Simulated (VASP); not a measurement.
**InP in VASP 6.6.1, single-point calculation**

INCAR

```
LASPH = .TRUE.
PREC = Accurate
NSW = 0
SIGMA = 0.01
LREAL = .FALSE.
NBANDS = 16
ENCUT = 520
LWAVE = .FALSE.
ALGO = Normal
IBRION = -1
METAGGA = R2SCAN
EDIFF = 1E-7
NELM = 98
ISMEAR = 0
ISIF = 2
LCHARG = .FALSE.
```

KPOINTS

```
KPOINTS created by Atomic Simulation Environment
0
Gamma
1 1 1
0 0 0
```

POSCAR

```
In P
 1.0000000000000000
     0.0056121965250001    2.9537876370250000    2.9537876370250475
     2.9537876370250000    0.0056121965250001    2.9537876370250475
     2.9593998336000000    2.9593998336000000    0.0000000000500952
 In  P
   1   1
Cartesian
 -0.0000000000000171 -0.0000000000000171  0.0020149493385045
  1.4796999167875169  1.4796999167875169  1.4748788691865429
```

The recommended PBE PAW datasets give the neutral cell 18 valence electrons.

Command

```
mpirun -np 1 vasp_std
```

Q: Predict the outcome of this run.

A: It converged. Results: gap between bands v and c on the k mesh 0.61 eV; least direct gap on the k mesh 0.61 eV; pressure 34.2 GPa; largest force 0.03 eV/Å. Band v is the last that the valence electrons fill when counted band by band, and c is the next.

OSZICAR

```
N       E                     dE             d eps       ncg     rms          rms(c)
DAV:   1     0.113450936963E+03    0.11345E+03   -0.92976E+03    32   0.133E+03
DAV:   2    -0.144277202562E+02   -0.12788E+03   -0.12061E+03    32   0.302E+02
DAV:   3    -0.229136971976E+02   -0.84860E+01   -0.83852E+01    48   0.775E+01
DAV:   4    -0.231543182858E+02   -0.24062E+00   -0.24059E+00    40   0.135E+01
DAV:   5    -0.231575554321E+02   -0.32371E-02   -0.32371E-02    56   0.149E+00    0.101E+01
DAV:   6    -0.175615214065E+02    0.55960E+01   -0.51768E+00    48   0.402E+01    0.705E+00
DAV:   7    -0.174625025561E+02    0.99019E-01   -0.16267E+00    32   0.795E+00    0.485E+00
DAV:   8    -0.175059027563E+02   -0.43400E-01   -0.75962E-02    48   0.403E+00    0.255E+00
DAV:   9    -0.175219270078E+02   -0.16024E-01   -0.28163E-02    32   0.127E+00    0.726E-01
DAV:  10    -0.175213061663E+02    0.62084E-03   -0.12576E-03    32   0.490E-01    0.550E-01
DAV:  11    -0.175214508831E+02   -0.14472E-03   -0.29970E-04    32   0.206E-01    0.372E-01
DAV:  12    -0.175215498682E+02   -0.98985E-04   -0.22776E-04    32   0.173E-01    0.522E-02
DAV:  13    -0.175215453105E+02    0.45577E-05   -0.29929E-05    40   0.454E-02    0.410E-02
DAV:  14    -0.175215473899E+02   -0.20794E-05   -0.45831E-06    32   0.192E-02    0.377E-02
DAV:  15    -0.175215473890E+02    0.81809E-09   -0.52301E-07    56   0.409E-03
   1 F= -.17521547E+02 E0= -.17521547E+02  d E =-.256821E-56
```

Standard output (part)

```
POSCAR found type information on POSCAR InP
 POSCAR found :  2 types and       2 ions
 LDA part: xc-table for (None), standard interpolation
 POSCAR, INCAR and KPOINTS ok, starting setup
 WAVECAR not read
 entering main loop
```

These settings aren't sound, so the numbers aren't properties of the crystal.

The fault: one k point for a small cell.

On sound settings r²SCAN gives a gap of 1.02 eV on its mesh and a pressure of -0.1 GPa for the intended cell. This run's energy (σ→0) differs from it by 7388 meV an atom.

Time and hardware: the VASP run behind this (2 atoms in its input) took 7 s (wall time) on one MPI rank of Intel Xeon 6975P-C. The host was shared, so the time is rough.
